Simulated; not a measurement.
# Ga2SbP (ordering on wurtzite) by several functionals

All numbers come from an electronic-structure code. No magnetic order. The prototype was imposed, so other structures may be more stable.

The cell is Ga2SbP, ordered on the wurtzite lattice (P3m1) with 8 atoms a cell; cell and atoms were relaxed with r2SCAN. Around P lie 4 Ga at 2.39–2.46 Å; around Sb lie 4 Ga at 2.58–2.63 Å; around P lie 4 Ga at 2.36–2.47 Å; around Sb lie 4 Ga at 2.57–2.66 Å; around Ga lie 4 P at 2.39–2.47 Å; around Ga lie 4 Sb at 2.57–2.63 Å; around Ga lie 1 P at 2.36 Å and 3 Sb at 2.58 Å; around Ga lie 3 P at 2.46 Å and 1 Sb at 2.66 Å.

Space group P3m1 (No. 156). a = 4.089 Å, b = 4.089 Å, c = 13.483 Å, α = 90.00°, β = 90.00°, γ = 120.00°

| atom | site | symmetry | x | y | z |
| --- | --- | --- | --- | --- | --- |
| P | 1c | 3m. | 0.6667 | 0.3333 | 0.9900 |
| Sb | 1c | 3m. | 0.6667 | 0.3333 | 0.5086 |
| P | 1b | 3m. | 0.3333 | 0.6667 | 0.7601 |
| Sb | 1b | 3m. | 0.3333 | 0.6667 | 0.2386 |
| Ga | 1c | 3m. | 0.6667 | 0.3333 | 0.8130 |
| Ga | 1c | 3m. | 0.6667 | 0.3333 | 0.3137 |
| Ga | 1b | 3m. | 0.3333 | 0.6667 | 0.5849 |
| Ga | 1b | 3m. | 0.3333 | 0.6667 | 0.0411 |

Relaxed lattice by functional, symmetry kept:
```tsv
functional	k mesh	a (Å)	c (Å)	volume (Å³/atom)
PBE	6×6×2	4.138	13.637	25.28
r2SCAN	6×6×2	4.089	13.483	24.41
```

Band edges at fixed r2SCAN geometry:

| level | k mesh | gap (eV) | kind | edges | least direct gap (eV) | rough cost |
| --- | --- | --- | --- | --- | --- | --- |
| PBE | 12×12×2 | none (overlap 0.11) | – | – | – | 80 core-seconds |
| PBE+SOC | 12×12×2 | none (overlap 0.05) | – | – | – | 7 core-minutes |
| r2SCAN | 12×12×2 | none (overlap 0.06) | – | – | – | 90 core-seconds |

All runs use a smearing of 0.02 eV.
Wave cutoffs: 420 eV, 500 eV (r2SCAN).
Points off the special ones are mesh points or PBE's searched band edges, reused at the other levels.
Costs come from shared machines and give only the order; PBE's includes the band path. The runs had 4 threads of Arm Neoverse V2 (shared host).

With r2SCAN the bands overlap by 0.06 eV (counted from 1, band 46 peaks at Γ–A (0.40 of the way from Γ) and band 47 bottoms out at H–A (0.90 of the way from H)): no gap. With PBE+SOC the bands overlap by 0.05 eV (counted from 1, band 92 peaks at Γ–M (0.17 of the way from Γ) and band 93 bottoms out at Γ): no gap.

No level opens a gap, but no hybrid is among them, and semilocal functionals can close a real gap.

Only the levels marked +SOC include spin-orbit coupling.

Overlapping bands make a metal at that level, for which these meshes are coarse; small forces, stresses and energy differences are uncertain. A small overlap in a semilocal functional can be an artefact that a hybrid or GW lifts.
